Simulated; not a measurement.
**Computed properties of CaI₂**

```
Ca I
1.0
     4.54396    0.00000    0.00000
    -2.27198    3.93518    0.00000
     0.00000    0.00000    7.86883
Ca I
1 2
Direct
  0.00000 0.00000 0.00000
  0.33333 0.66667 0.22402
  0.66667 0.33333 0.77598
```

Atoms are numbered in the order listed.

The cell was built from the CdI2 type and relaxed in the same program, and has space group P-3m1; it needn't be a known or the stable phase.

Spin–orbit coupling is left out, though it moves levels of the heavy atoms by tenths of an eV or more.

Methods: DFT, PBE, all-electron LAPW, scalar-relativistic; DFT, PBE, PAW with the program's default frozen-core files, scalar-relativistic; DFT, PBE, all-electron PAW with datasets made for the crystal, scalar-relativistic.

For LAPW: a Γ-centred 11×11×6 k mesh, Fermi–Dirac smearing of 0.03 eV, basis error target 1 meV/atom, no spin polarisation. PAW takes a cutoff of 420 eV at this cell. The crystal-made all-electron datasets (AE datasets) take a cutoff of 260 eV at this cell. The runs share mesh, smearing and spin set-up. Values come from LAPW unless marked.

Spin–orbit coupling is left out, which moves gradients at and beside heavy atoms by some per cent and at worst by a factor of two.

```json
{
  "Pressure at this cell": "0.00 GPa",
  "Volume per atom": "46.90 Å³"
}
```

**Question.** Give the computed value. Smallest direct gap on the path.

**Answer.** 4.35 eV.

**Question.** Band gap: what does the calculation give?

**Answer.** 3.90 eV, indirect from Γ to M (0.5, 0, 0).

**Question.** Give the computed value. Bader charges (from the PAW run).

**Answer.** Ca1 +1.48, I2 -0.74 e.

**Question.** Predict this quantity. Field gradients Vzz (crystal-made datasets).

**Answer.** Ca1 0.33 (η = 0.00), I2 -2.64 (η = 0.00) in 10²¹ V/m².

**Question.** Predict this quantity. Löwdin charges (with 0.30 e of the cell spilling out of the atomic basis, so their sizes and signs hang on that basis).

**Answer.** Ca1 1.53, I2 -0.61 e.

Cost: 3 timed runs behind this (inputs of 3 atoms) took 26 to 29 s of wall time each, on one thread of Intel Xeon 6975P-C (Granite Rapids). Launch command: `dft run input.yaml --threads 1 --pin off --max-ram 4096MiB --backend cpu --events-out ev --progress --plain --runs-dir out`. The hosts were shared, and the program was a development build.
